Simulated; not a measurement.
Two states of CrBrO

```
CELL_PARAMETERS angstrom
3.88177 -0.00092 -0.02951
-0.00077 3.21629 -0.02157
-0.06386 -0.05578 8.55733
ATOMIC_POSITIONS crystal
Cr 0.25885 0.25922 0.09986
Cr 0.75348 0.75574 0.89921
O 0.25681 0.75171 0.96276
O 0.76994 0.26778 0.03093
Br 0.23932 0.75726 0.32406
Br 0.76303 0.25903 0.68239
```

Method: r2SCAN, with U_eff = 2.69 eV on Cr d (all-electron-ortho-atomic projectors); PAW, plane waves to 500 eV, 5×6×2 (shifted by 0.5, 0.5, 0 steps) mesh, fermi-dirac occupations (width 0.1 eV), atoms fixed.

State A: Cr1 up, Cr2 up (collinear spin). State B: Cr1 up, Cr2 down (collinear spin).

Which state is lower, and how do they differ?

State A is lower by 6.2 meV an atom at zero smearing.

| state | free energy (meV/atom) | largest moment in a small sphere (μB) | net moment (μB/cell) | gap on mesh (eV) | pressure (GPa) | largest force (eV/Å) |
| --- | --- | --- | --- | --- | --- | --- |
| A | 0.0 | 2.52 | 6.00 | 2.00 | 3.6 | 1.95 |
| B | 6.2 | 2.50 | 0.00 | 2.43 | 3.6 | 1.94 |

Origin: a strained cell with displaced atoms, so it need not be a known compound. Caveats: an odd or shifted mesh can miss the band edges, so this level's true gap may be smaller; atoms or cell far from equilibrium.

Of two timed runs behind this (inputs of 6 atoms), the shorter took 2.1 min of wall time and the longer 2.2 min, on one thread (processor not recorded). The program was a development build.
